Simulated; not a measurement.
**Equation of state of tin, bcc**

All numbers below come from DFT, PBEsol, plane waves (420 eV) with PAW, scalar-relativistic. (PAW data from PBE, frozen cores regenerated.)

The cell is scaled uniformly from the relaxed one, with fractional coordinates and shape fixed. Energies are extrapolated to zero smearing, pressures are those at the given smearing. Magnetic state: spin not included.

```
V (Å³/atom)  E − E₀ (meV/atom)  P (GPa)
     22.938               89.3    10.05
     23.981               37.9     6.01
     25.023                9.7     2.81
     26.066                0.1     0.28
     27.109                5.1    -1.73
     28.151               21.8    -3.33
     29.194               47.7    -4.61
```

Task: Fit a third-order Birch-Murnaghan equation.

Result: V₀ = 26.19 Å³/atom, B₀ = 55 GPa, B₀′ = 4.8.

Time and hardware: 7 timed runs behind this (PBEsol equation of state) took 0.88 to 1.4 s of wall time each (median 1.2 s), on 2 threads of Arm Neoverse V1. The hosts were shared with other jobs. The program was a development build.
